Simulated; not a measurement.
**KAcSe₂ in the NaFeO2-type structure**

Method: PBE, scalar-relativistic; no spin polarisation; PAW, 600 eV, 6×6×6 k-mesh, Gaussian smearing of 0.05 eV. The datasets are the program's generated set soft_2.

```xyz
4
Lattice="2.2927 1.3237 7.7186 -2.2927 1.3237 7.7186 0.0000 -2.6474 7.7186" Properties=species:S:1:pos:R:3 pbc="T T T"
K     0.0000    0.0000   11.5780
Ac    0.0000    0.0000    0.0000
Se    0.0000    0.0000    6.0382
Se    0.0000    0.0000   17.1177
```

The cell came from substitution into a structure type; whether the compound takes it is for experiment to say.

The cell is relaxed to zero pressure at this level.

The cell has space group R-3m (read at 0.01 Å). In it the stress is 0.01, 0.01, 0.02, 0.00, 0.00, 0.00 GPa and the largest force component 0.000 eV/Å. Each change below starts from this cell, without further relaxation. Stress is in GPa, positive in compression, in the order xx, yy, zz, yz, xz, xy; energies are counted from the cell above.

**Question.** What happens when atom 2 (Ac) is moved by 0.05 Å along y?

**Answer.** The energy changes by 4.3 meV per cell, and the force on it along the shift is -0.173 eV/Å (−F/u = 3.47 eV/Å²). Stress: 0.02, 0.05, 0.04, -0.02, 0.00, 0.00.
| atom | Fx (eV/Å) | Fy | Fz |
| --- | --- | --- | --- |
| K1 | 0.000 | 0.006 | 0.000 |
| Ac2 | 0.000 | -0.173 | 0.001 |
| Se3 | 0.000 | 0.090 | -0.007 |
| Se4 | 0.000 | 0.078 | 0.006 |
In a harmonic crystal the energy would rise by −½F·u = ½ × 3.47 × 0.05² eV = 4.3 meV, which matches.

**Question.** What happens when atom 3 (Se) is moved by 0.05 Å along x?

**Answer.** The energy changes by 3.6 meV per cell, and the force on it along the shift is -0.142 eV/Å (−F/u = 2.84 eV/Å²). Stress: 0.03, 0.02, 0.04, 0.02, 0.24, 0.13. The gap on the mesh goes from 2.52 eV to 2.50 eV.
| atom | Fx (eV/Å) | Fy | Fz |
| --- | --- | --- | --- |
| K1 | 0.020 | -0.001 | -0.002 |
| Ac2 | 0.084 | 0.006 | 0.008 |
| Se3 | -0.142 | -0.005 | -0.006 |
| Se4 | 0.038 | 0.000 | 0.000 |
In a harmonic crystal the energy would rise by −½F·u = ½ × 2.84 × 0.05² eV = 3.6 meV, which matches.

**Question.** What stress follows from an engineering strain of -2 % in xx, atoms carried along?

**Answer.** 1.58, 0.52, 0.58, 0.24, 0.00, 0.00 GPa; the energy changes by 13.7 meV per cell. The gap on the mesh goes from 2.52 eV to 2.46 eV.
```
atom  Fx (eV/Å)      Fy      Fz
  K1      0.000   0.000   0.000
 Ac2      0.000   0.000   0.000
 Se3      0.000  -0.051  -0.096
 Se4      0.000   0.051   0.096
```
The change of the stress over the strain gives a clamped-atom stiffness of about 78 GPa for this component, a secant value that lies under the elastic constant in tension and over it in compression, by several per cent for each per cent of strain.
In a harmonic crystal the energy would rise by V(½Cε² − σ₀ε), with σ₀ the stress of the unstrained cell, = 14.0 meV, which matches.

**Question.** A single strain component, atoms carried along, gave the stress -0.45, -1.38, -0.46, 0.15, 0.00, 0.00. Which component, and about how large?

**Answer.** An engineering strain of 2 % in yy; the energy changes by 12.3 meV per cell.

**Question.** All atoms and the cell are disturbed at random:
```xyz
4
Lattice="2.2878 1.3715 7.6461 -2.3156 1.3493 7.6581 -0.0331 -2.5972 7.6309" Properties=species:S:1:pos:R:3 pbc="T T T"
K     0.1619   -0.0896   11.3735
Ac   -0.0753    0.1138    0.2795
Se   -0.2724    0.1484    5.7691
Se    0.0944    0.0127   16.9805
```
Give the energy change, the stress and the forces.

**Answer.** 857.8 meV per cell; stress 2.69, 0.75, -0.21, 1.51, -2.68, -1.41 GPa. The gap on the mesh goes from 2.52 eV to 1.53 eV.
| atom | Fx (eV/Å) | Fy | Fz |
| --- | --- | --- | --- |
| K1 | -0.186 | 0.176 | 0.536 |
| Ac2 | 1.303 | -0.759 | -2.959 |
| Se3 | 0.340 | -0.251 | 1.470 |
| Se4 | -1.457 | 0.834 | 0.953 |

**Question.** All atoms and the cell are disturbed at random:
```xyz
4
Lattice="2.2933 1.2864 7.7832 -2.3166 1.3002 7.7877 0.0002 -2.6460 7.7956" Properties=species:S:1:pos:R:3 pbc="T T T"
K     0.0268   -0.1366   11.6967
Ac    0.0510   -0.0424    0.1103
Se   -0.1683    0.0951    6.0202
Se    0.0560   -0.0052   17.2226
```
Give the energy change, the stress and the forces.

**Answer.** 187.4 meV per cell; stress -0.11, 1.02, -0.07, -0.10, -0.92, -0.17 GPa. The gap on the mesh goes from 2.52 eV to 2.38 eV.
```
atom  Fx (eV/Å)      Fy      Fz
  K1     -0.040   0.165   0.106
 Ac2     -0.215   0.414  -1.062
 Se3      0.456  -0.317   0.481
 Se4     -0.201  -0.262   0.475
```

Kohn–Sham gaps of semilocal functionals lie under measured ones, often by a third or more. These numbers lack spin–orbit coupling.

Run times: 7 timed runs behind this (PBE single point; inputs of 4 atoms) needed 19 to 62 s of wall time each (median 51 s), on 2 threads of Intel Xeon Platinum 8375C (Ice Lake). Launch command: `dft run input.yaml --threads 2 --pin off --max-ram 3072MiB --backend cpu --events-out ev --progress --plain --runs-dir out`. The hosts were shared with other jobs. The program was a development build.
